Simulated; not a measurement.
SiBr5: competing structures

The calculation used an electronic-structure code, DFT PBE, scalar-relativistic, plane waves, PAW. Settings: cutoff 420 eV, Γ-centred meshes spaced at most about 0.3 Å⁻¹, and about 0.25 Å⁻¹ or finer for metals (2π included), Gaussian smearing. No spin polarisation.

The zero of energy is the elements' standard structures at the same level; no fitted shifts are applied. The references include crystalline Br.

All energies are static (0 K, no zero-point motion). Larger cells and other orderings weren't all tried, so the list isn't exhaustive. No dispersion correction is applied, so the spacing and binding between layers, chains or molecules are poorly described (P-3m1, P-43m, F-43m at 56.0 Å³/atom, Immm, P6/mmm and others), and this can change margins and order among such cells. Kohn–Sham gaps at this level usually fall short of measured ones. In P-43m, F-43m at 56.0 Å³/atom, Immm, P6/mmm, P-62m and others an odd number of electrons in the primitive cell allows no gap without spin; a larger cell or a magnetic state could open one. The reference form of Br is held partly by dispersion forces, which this level lacks.

Invented guesses were relaxed alike, and ends that match in structure were merged. ΔE counts from the first row. Coordination counts Br atoms around Si (those within 1.25 times the shortest such distance or 1.15 times the sum of covalent radii, 1.27 where that leaves under three; a plus sign parts nearer from farther groups; the shortest distance is added where it exceeds 1.18 times the sum of covalent radii). The ends were matched against large subsets of the Crystallography Open Database and the Materials Project, so a missing match doesn't prove that a structure is unreported.

```csv
#,reached from,type and space group,atoms,Å³/atom,coordination,ΔE (meV/atom),gap on mesh (eV),in databases
1,a cell proposed by chemical analogy,P-3m1 (No. 164),12,58.9,Si 4,0,2.14,no match
2,a cell proposed by chemical analogy,P-43m (No. 215),6,45.1,Si 4,200,0.00,no match
3,random cell,F-43m (No. 216),6,56.0,Si 4,230,0.00,no match
4,random cell,Immm (No. 71),6,39.5,Si 4+2,353,0.00,no match
5,random cell,P6/mmm (No. 191),6,40.3,Si 6 from 3.2 Å,1065,0.00,no match
6,CaMg5 type (P-62m),P-62m (No. 189),6,29.2,Si 6 from 3.0 Å,1080,0.00,no match
7,ZrCu5 type (F-43m),F-43m (No. 216),6,27.3,Si 16 from 3.6 Å,1415,0.00,no match
```

The lowest: Space group P-3m1 (No. 164), trigonal, a = 8.629 Å, c = 10.957 Å. Si is surrounded by 4 Br at 2.21 Å; Br on a site of symmetry 3m is surrounded by 1 Br at 2.31 Å; around Br on a site of symmetry m lies 1 Si at 2.21 Å; Br on a second site of symmetry 3m is surrounded by 1 Si at 2.21 Å. Its energy over the elements is −0.673 eV/atom. Whether it is stable depends on the other phases of the system, which aren't compared here. An observed structure of this formula, if there is one, may be missing.

Space group P-3m1 (No. 164). a = 8.629 Å, b = 8.629 Å, c = 10.957 Å, α = 90.00°, β = 90.00°, γ = 120.00°
```json
{"atom": "Si", "site": "2d", "symmetry": "3m.", "x": "0.6667", "y": "0.3333", "z": "0.2732"}
{"atom": "Br", "site": "2c", "symmetry": "3m.", "x": "0.0000", "y": "0.0000", "z": "0.1052"}
{"atom": "Br", "site": "6i", "symmetry": ".m.", "x": "0.5272", "y": "0.4728", "z": "0.2052"}
{"atom": "Br", "site": "2d", "symmetry": "3m.", "x": "0.6667", "y": "0.3333", "z": "0.4750"}
```

The second: Space group P-43m (No. 215), cubic, a = 6.467 Å. Si has 4 Br at 2.22 Å; Br on a site of symmetry 3m is surrounded by 1 Si at 2.22 Å and 1 Br at 3.38 Å; around Br on a site of symmetry -43m lie 4 Br at 3.38 Å (long against the sum of covalent radii). Counting Br atoms around Si, the first and the second both have Si 4. The first holds Br–Br pairs (shortest 2.31 Å); in the second the shortest Br–Br distance is 3.38 Å. Cells relaxed within their symmetry can be saddle points. Some candidate types were left out of the draw beforehand, so a known form may be missing.
